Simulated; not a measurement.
All numbers below come from DFT PBE, scalar-relativistic, plane waves, PAW. All cells share a 420 eV cutoff and Γ-centred k meshes spaced at most about 0.3 Å⁻¹ (about 0.25 or finer for metals, 2π included). No spin polarisation in the final relaxations.

Temperature and zero-point effects are left out.

Compare these two cells of Mg4Se, each relaxed at this level.

A.

```
CELL_PARAMETERS angstrom
5.18410 0.00000 0.00000
-2.59205 4.48956 0.00000
0.00000 0.00000 7.59727
ATOMIC_POSITIONS crystal
Mg 0.33333 0.66667 0.00000
Mg 0.66667 0.33333 0.00000
Mg 0.00000 0.00000 0.81371
Mg 0.00000 0.00000 0.18629
Se 0.00000 0.00000 0.50000
```

B.

```
CELL_PARAMETERS angstrom
-1.92448 1.92448 8.13895
1.92448 -1.92448 8.13895
1.92448 1.92448 -8.13895
ATOMIC_POSITIONS crystal
Mg 0.40872 0.40872 0.00000
Mg 0.59128 0.59128 0.00000
Mg 0.75000 0.25000 0.50000
Mg 0.25000 0.75000 0.50000
Se 0.00000 0.00000 0.00000
```

Question: Which would you expect to be lower, and how large is the difference?

Answer: B is lower, by 155 meV/atom. A has space group P6/mmm (No. 191), 35.4 Å³/atom and no gap on its mesh; B has space group I4/mmm (No. 139), 24.1 Å³/atom and no gap. Counting Mg atoms around Se (those within 1.25 times the shortest such distance or 1.15 times the sum of covalent radii; the shortest distance is added where it is long for a bond), A has Se 2 and B has Se 8 from 3.1 Å. The denser one is the lower, and pressure would at first widen the difference. Both come from invented guesses. A third cell relaxed alike, in P-3m1, lies 266 meV/atom below the lower of the two.

Cells relaxed within their symmetry can be saddle points.

Timing: 3 of the runs behind this (PBE cell relaxation; inputs of 5 atoms) needed 80 s to 5.1 min of wall time each, on one thread of Arm Neoverse V2. Launch command: `dft run input.yaml --threads 1 --pin off --max-ram 2560MiB --backend cpu --events-out ev --progress --plain --runs-dir out`. The hosts were shared, so the times are rough. The program was a development build.
